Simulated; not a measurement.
## Phases of BP at 0.25 GPa

Structure types of BP are relaxed in primitive cells with their symmetry kept at 0.25 GPa, on PAW files; LAPW relaxes the small cells further and takes the PAW cell for the others (marked *). The enthalpy is E + pV at zero temperature, without zero-point motion. Only the types listed were tried, and differences under about 5 meV/atom are mesh noise. The real phase may be another.

All numbers are PBE results (scalar-relativistic) from the program, with Fermi–Dirac smearing of 0.05 eV, no spin polarisation. Methods: LAPW: all electrons, basis error target 0.5 meV/atom; PAW: frozen-core files, cutoff 420 eV.

k meshes: rocksalt 15×15×15, CsCl 14×14×14, zincblende 15×15×15, wurtzite 11×11×6, NiAs 12×12×7.

Task: Order the types by LAPW enthalpy, lowest first.
A. CsCl
B. rocksalt
C. wurtzite
D. NiAs
E. zincblende

Result: E (0 meV/atom), C (11 meV/atom), B (1065 meV/atom), D (1190 meV/atom), A (1842 meV/atom).

```csv
start type,ends as,"a, b, c (Å)",V (Å³/atom),"H − H(lowest), LAPW (meV/atom)","same, PAW"
rocksalt,"rocksalt, Fm-3m","4.320, 4.320, 4.320",10.08,1065.3,1063.4
CsCl,"CsCl, Pm-3m","2.713, 2.713, 2.713",9.98,1842.2,1840.0
zincblende,"zincblende, F-43m","4.546, 4.546, 4.546",11.74,0.0,0.0
wurtzite*,"wurtzite, P6_3mc","3.198, 3.198, 5.303",11.74,11.1,11.1
NiAs*,"NiAs, P6_3/mmc","3.060, 3.060, 5.087",10.31,1189.9,1188.2
```

Timing: 10 timed runs behind this (inputs of 2 to 4 atoms) needed 2.1 to 22 s of wall time each (median 11 s), on one thread of Intel Xeon 6975P-C (Granite Rapids). Launch command: `dft run input.yaml --threads 1 --pin off --max-ram 3584MiB --backend cpu --events-out ev --progress --plain --runs-dir out`. The hosts were shared, and the program was a development build.
